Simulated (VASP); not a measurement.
# MgO (Pm-3m) in VASP: elastic constants with LDA

Aim: the elastic constants of MgO with LDA.

All numbers are computed with VASP 6.6.1; they aren't measurements. Logs are shortened: lines on timing, memory, paths and dates and some standing lists are left out, and cuts for length are marked.

## Step 1: Starting point

It takes space group Pm-3m (No. 221, cubic). The conventional cell has a = 2.598 Å, b = 2.598 Å, c = 2.598 Å, α = 90.00°, β = 90.00°, γ = 90.00°. Around Mg (site symmetry m-3m) lie 8 O at 2.25 Å. O (site symmetry m-3m) has 8 Mg at 2.25 Å as nearest neighbours.

Measurements of this composition are mostly on another form, of space group No. 225.

## Step 2: Elastic constants, LDA

INCAR reads:

```
PREC = Accurate
ENCUT = 600
EDIFF = 1E-8
ISMEAR = 0
SIGMA = 0.01
LREAL = False
LASPH = True
NELM = 100
ALGO = Normal
ISIF = 3
LWAVE = False
LCHARG = False
IBRION = 6
NFREE = 2
POTIM = 0.015
NSW = 1
```

KPOINTS reads:

```
regular mesh
0
Gamma
  10 10 10
```

POSCAR reads:

```
MgO
1.0
    2.5979000000      0.0000000000      0.0000000000
    0.0000000000      2.5979000000      0.0000000000
    0.0000000000      0.0000000000      2.5979000000
Mg O
1 1
Direct
    0.0000000000      0.0000000000      0.0000000000
    0.5000000000      0.5000000000      0.5000000000
```

Potentials or basis: VASP PAW LDA potentials, release 64 (Mg, O).

Launch:

```
$ cat potpaw_LDA.64/Mg/POTCAR potpaw_LDA.64/O/POTCAR > POTCAR
$ mpirun -np 1 vasp_std > vasp.out
```

OUTCAR:

```text
PREC = Accurate
   ENCUT = 600
   EDIFF = 1E-8
   ISMEAR = 0
   LREAL = False
   LASPH = True
   NELM = 100
   ISIF = 3
   IBRION = 6
   NFREE = 2
   POTIM = 0.015
   NSW = 1

 ion  position               nearest neighbor table
   1  0.000  0.000  0.000-   2 2.25   2 2.25   2 2.25   2 2.25   2 2.25   2 2.25   2 2.25   2 2.25

   2  0.500  0.500  0.500-   1 2.25   1 2.25   1 2.25   1 2.25   1 2.25   1 2.25   1 2.25   1 2.25

  LATTYP: Found a simple cubic cell.
 ALAT       =     2.5979000000

  Lattice vectors:

 A1 = (   2.5979000000,   0.0000000000,   0.0000000000)
 A2 = (   0.0000000000,   2.5979000000,   0.0000000000)
 A3 = (   0.0000000000,   0.0000000000,   2.5979000000)

Analysis of symmetry for initial positions (statically):
=====================================================================
 Subroutine PRICEL returns:
 Original cell was already a primitive cell.

 Routine SETGRP: Setting up the symmetry group for a
 simple cubic supercell.

 Subroutine GETGRP returns: Found 48 space group operations
 (whereof 48 operations were pure point group operations)
 out of a pool of 48 trial point group operations.

The static configuration has the point symmetry O_h .

Analysis of symmetry for dynamics (positions and initial velocities):
=====================================================================
 Subroutine PRICEL returns:
 Original cell was already a primitive cell.

 Routine SETGRP: Setting up the symmetry group for a
 simple cubic supercell.

 Subroutine GETGRP returns: Found 48 space group operations
 (whereof 48 operations were pure point group operations)
 out of a pool of 48 trial point group operations.

The dynamic configuration has the point symmetry O_h .

 Subroutine INISYM returns: Found 48 space group operations
 (whereof 48 operations are pure point group operations),
 and found     1 'primitive' translations

----------------------------------------------------------------------------------------

                                     Primitive cell

  volume of cell :      17.5334

  direct lattice vectors                    reciprocal lattice vectors
     2.597900000  0.000000000  0.000000000     0.384926287  0.000000000  0.000000000
     0.000000000  2.597900000  0.000000000     0.000000000  0.384926287  0.000000000
     0.000000000  0.000000000  2.597900000     0.000000000  0.000000000  0.384926287

  length of vectors
     2.597900000  2.597900000  2.597900000     0.384926287  0.384926287  0.384926287

  position of ions in fractional coordinates (direct lattice)
     0.000000000  0.000000000  0.000000000
     0.500000000  0.500000000  0.500000000

  ion indices of the primitive-cell ions
   primitive index   ion index
                 1           1
                 2           2

----------------------------------------------------------------------------------------

 KPOINTS: regular mesh

Automatic generation of k-mesh.
 Grid dimensions read from file:
 generate k-points for:   10   10   10

 Generating k-lattice:

  Cartesian coordinates                     Fractional coordinates (reciprocal lattice)
     0.038492629  0.000000000  0.000000000     0.100000000  0.000000000  0.000000000
     0.000000000  0.038492629  0.000000000     0.000000000  0.100000000  0.000000000
     0.000000000  0.000000000  0.038492629     0.000000000  0.000000000  0.100000000

  Length of vectors
     0.038492629  0.038492629  0.038492629

  Shift w.r.t. Gamma in fractional coordinates (k-lattice)
     0.000000000  0.000000000  0.000000000

 Subroutine IBZKPT returns following result:
 ===========================================

 Found     56 irreducible k-points:

 Following reciprocal coordinates:
            Coordinates               Weight
  0.000000  0.000000  0.000000      1.000000
  0.100000  0.000000  0.000000      6.000000
[... 55 lines left out ...]
   EFERMI =   0.00;   METHOD = LEGACY
   ISMEAR =     0;   SIGMA  =   0.01  broadening in eV -4-tet -1-fermi 0-gaus
   EFERMI_NEDOS =   21; number of points for ismear=-14 and -15
   IALGO  =     38    algorithm
   IMIX   =      4    mixing-type and parameters
     AMIX     =   0.40;   BMIX     =  1.00
     AMIX_MAG =   1.60;   BMIX_MAG =  1.00
  volume/ion in A,a.u.               =       8.77        59.16
  Fermi-wavevector in a.u.,A,eV,Ry     =   1.260325  2.381668 21.611739  1.588418
  Thomas-Fermi vector in A             =   2.393840
   LORBIT       =      0    0 simple, 1 ext, 2 COOP (PROOUT), +10 PAW based schemes
   GGA     = CA    functional components
   LHFCALC =     F    Hartree Fock is set to
   AEXX    =    0.0000 exact exchange contribution
   IVDW    =     0    specifies the selected vdW correction
   LEPSILON=     F    determine dielectric tensor
   LRPA    =     F    only Hartree local field effects (RPA)
 finite differences with symmetry
 non-spin polarized calculation
 Gauss-broadening in eV      SIGMA  =   0.01
  energy-cutoff  :      600.00
  volume of cell :       17.53
 maximum number of plane-waves:       624
 NGX is ok and might be reduce to    24
   NGX = 11   NGY = 11   NGZ = 11

--------------------------------------- Ionic step        1  -------------------------------------------

 number of electron       8.0000002 magnetization

 Free energy of the ion-electron system (eV)
  ---------------------------------------------------
  ext. energy  EPLUGINS =         0.00000000
  ---------------------------------------------------
  free energy    TOTEN  =       -11.91873237 eV

  energy without entropy =      -11.91873237  energy(sigma->0) =      -11.91873237

------------------------ aborting loop because EDIFF is reached ----------------------------------------

  FORCE on cell =-STRESS in cart. coord.  units (eV):
  Direction    XX          YY          ZZ          XY          YZ          ZX
  --------------------------------------------------------------------------------------
  -------------------------------------------------------------------------------------
  Total       -0.3098034     -0.3098034     -0.3098034     -0.0000000      0.0000000     -0.0000000
  in kB      -28.3093260    -28.3093260    -28.3093260     -0.0000000      0.0000000     -0.0000000
  external PRESSURE =     -28.3093260 kB  Pullay stress =       0.0000000 kB
[... 89 lines left out ...]
  FREE ENERGIE OF THE ION-ELECTRON SYSTEM (eV)
  ---------------------------------------------------
  free  energy   TOTEN  =       -11.9156117465 eV

  energy  without entropy=      -11.9156117465  energy(sigma->0) =      -11.91561175

[... ionic steps 4 to 14 ...]

--------------------------------------- Ionic step       15  -------------------------------------------

 number of electron       8.0000002 magnetization

------------------------ aborting loop because EDIFF is reached ----------------------------------------
[... 67 lines left out ...]
--------------------------------------- Ionic step       17  -------------------------------------------

 number of electron       8.0000002 magnetization

 Free energy of the ion-electron system (eV)
  ---------------------------------------------------
  ext. energy  EPLUGINS =         0.00000000
  ---------------------------------------------------
  free energy    TOTEN  =       -11.91865167 eV

  energy without entropy =      -11.91865167  energy(sigma->0) =      -11.91865167

 E-fermi :   5.1657     XC(G=0): -11.9944

 val. band max:        5.1029166875   @ k =   0.0000   0.5000   0.5000
 cond. band min:       7.9509234010   @ k =   0.0000   0.0000   0.0000
 fundamental gap:      2.8480067135
 Fermi energy:         5.1656928342

 k-point     1 :       0.0000    0.0000    0.0000
  band No.  band energies     occupation
      1     -13.4523      2.00000
      2       4.0335      2.00000
      3       4.0335      2.00000
      4       4.0337      2.00000
      5       7.9509      0.00000
      6      15.3849      0.00000
      7      15.3867      0.00000
      8      25.7228      0.00000
[... 243 lines left out ...]
 k-point    24 :       0.3000    0.1000    0.1000
  band No.  band energies     occupation
      1     -12.4375      2.00000
      2       0.0868      2.00000
      3       3.6448      2.00000
      4       3.8855      2.00000
      5      11.5238      0.00000
      6      15.9356      0.00000
      7      16.9640      0.00000
      8      23.3503      0.00000

 [... further k-points ...]

------------------------ aborting loop because EDIFF is reached ----------------------------------------

  FORCE on cell =-STRESS in cart. coord.  units (eV):
  Direction    XX          YY          ZZ          XY          YZ          ZX
  --------------------------------------------------------------------------------------
  -------------------------------------------------------------------------------------
  Total       -0.3069452     -0.3081955     -0.3081955      0.0000000      0.0000000      0.0000000
  in kB      -28.0481408    -28.1623934    -28.1623934      0.0000000      0.0000000      0.0000000
  external PRESSURE =     -28.1243092 kB  Pullay stress =       0.0000000 kB
[... 17 lines left out ...]
  FREE ENERGIE OF THE ION-ELECTRON SYSTEM (eV)
  ---------------------------------------------------
  free  energy   TOTEN  =       -11.9186516700 eV

  energy  without entropy=      -11.9186516700  energy(sigma->0) =      -11.91865167

 INTERNAL STRAIN TENSORS FROM STRAINED CELLS
 ============================================

 INTERNAL STRAIN TENSOR FOR ION    1 for displacements in x,y,z  (eV/Angst):
          X           Y           Z          XY          YZ          ZX
  --------------------------------------------------------------------------------
  x     0.00000     0.00000     0.00000     0.00000     0.00000     0.00000
  y     0.00000     0.00000     0.00000    -0.00000     0.00000     0.00000
  z     0.00000     0.00000     0.00000     0.00000     0.00000     0.00000

 INTERNAL STRAIN TENSORS FROM DISPLACED ATOMS
 ============================================

 INTERNAL STRAIN TENSOR FOR ION    1 for displacements in x,y,z  (eV/Angst):
          X           Y           Z          XY          YZ          ZX
  --------------------------------------------------------------------------------
  x     0.00000     0.00000     0.00000     0.00000     0.00000     0.00000
  y     0.00000     0.00000     0.00000     0.00000     0.00000     0.00000
  z     0.00000     0.00000     0.00000     0.00000     0.00000     0.00000

 INTERNAL STRAIN TENSOR FOR ION    2 for displacements in x,y,z  (eV/Angst):
          X           Y           Z          XY          YZ          ZX
  --------------------------------------------------------------------------------
  x     0.00000     0.00000     0.00000     0.00000     0.00000     0.00000
  y     0.00000     0.00000     0.00000     0.00000     0.00000     0.00000
  z     0.00000     0.00000     0.00000     0.00000     0.00000     0.00000

 Eigenvectors and eigenvalues of the dynamical matrix
 ----------------------------------------------------

   1 f  =    4.265493 THz    26.800881 2PiTHz  142.281520 cm-1    17.640652 meV
             X         Y         Z           dx          dy          dz
      0.000000  0.000000  0.000000     0.397637   -0.000000   -0.489410
      1.298950  1.298950  1.298950    -0.489410    0.000000    0.602363
[... 21 lines left out ...]
   6 f/i=    0.002892 THz     0.018171 2PiTHz    0.096465 cm-1     0.011960 meV
             X         Y         Z           dx          dy          dz
      0.000000  0.000000  0.000000     0.028075   -0.413760    0.656032
      1.298950  1.298950  1.298950     0.022810   -0.336173    0.533014

--------------------------------------------------------------------------------------------------------

 ELASTIC MODULI CONTR FROM IONIC RELAXATION (kBar)
 Direction    XX          YY          ZZ          XY          YZ          ZX
 --------------------------------------------------------------------------------
 XX           0.0000      0.0000      0.0000      0.0000      0.0000      0.0000
 YY           0.0000      0.0000      0.0000      0.0000      0.0000      0.0000
 ZZ           0.0000      0.0000      0.0000      0.0000      0.0000      0.0000
 XY           0.0000      0.0000      0.0000      0.0000      0.0000      0.0000
 YZ           0.0000      0.0000      0.0000      0.0000      0.0000      0.0000
 ZX           0.0000      0.0000      0.0000      0.0000      0.0000      0.0000
 --------------------------------------------------------------------------------

 TOTAL ELASTIC MODULI (kBar)
 Direction    XX          YY          ZZ          XY          YZ          ZX
 --------------------------------------------------------------------------------
 XX        6167.7345   -738.6943   -738.6943      0.0000     -0.0000     -0.0000
 YY        -738.6943   6167.7345   -738.6943      0.0000      0.0000     -0.0000
 ZZ        -738.6943   -738.6943   6167.7345      0.0000     -0.0000     -0.0000
 XY           0.0000      0.0000      0.0000   -600.2492      0.0000      0.0000
 YZ          -0.0000      0.0000     -0.0000      0.0000   -600.2492      0.0000
 ZX          -0.0000     -0.0000     -0.0000      0.0000      0.0000   -600.2492
 --------------------------------------------------------------------------------
```

Wall time 1.8 min (1 thread of Intel Xeon Platinum 8559C (Emerald Rapids), shared host); peak memory 0.23 GiB.

What came out:

```yaml
Elastic_constants_C11_C12_C44: 614, -77, -60 GPa
Voigt_bulk_modulus: 154 GPa
Highest_phonon_frequency_at_Γ_LO-TO_splitting_left_out: 142 cm⁻¹
```

Phonon frequencies in cm⁻¹ (negative: imaginary):
```tsv
q point	frequencies
(0.000, 0.000, 0.000)	0 0 0 142 142 142
```

Elastic tensor in Voigt notation (GPa, in the Cartesian axes of the cell as first typed):
```
614 -77 -77   0   0   0
-77 614 -77   0   0   0
-77 -77 614   0   0   0
  0   0   0 -60   0   0
  0   0   0   0 -60   0
  0   0   0   0   0 -60
```

Clamped-ion elastic tensor (GPa):
```
614 -77 -77   0   0   0
-77 614 -77   0   0   0
-77 -77 614   0   0   0
  0   0   0 -60   0   0
  0   0   0   0 -60   0
  0   0   0   0   0 -60
```

Note on the elastic constants: the cell is under a tension of 2.8 GPa (a pressure of −2.8 GPa), the mean of the first three numbers on OUTCAR's first "in kB" line. VASP's IBRION = 6 tables leave the pressure out of the nine constants of the upper-left block (C11, C12, …, C33). This is a convention, and it matters only for a stressed cell: the moduli and the test of stability need the slopes of stress against strain, which include it. So 2.8 GPa was taken from those nine, and the others, such as C44, are unchanged. That makes C11 614 GPa in place of 617, and the Voigt bulk modulus 154 GPa in place of 156. The table in the OUTCAR excerpt is as VASP printed it.

Caveat: the cell is under stress, which shifts elastic constants; the elastic tensor has a negative eigenvalue, so either the cell is unstable as it stands or the mesh is too thin.
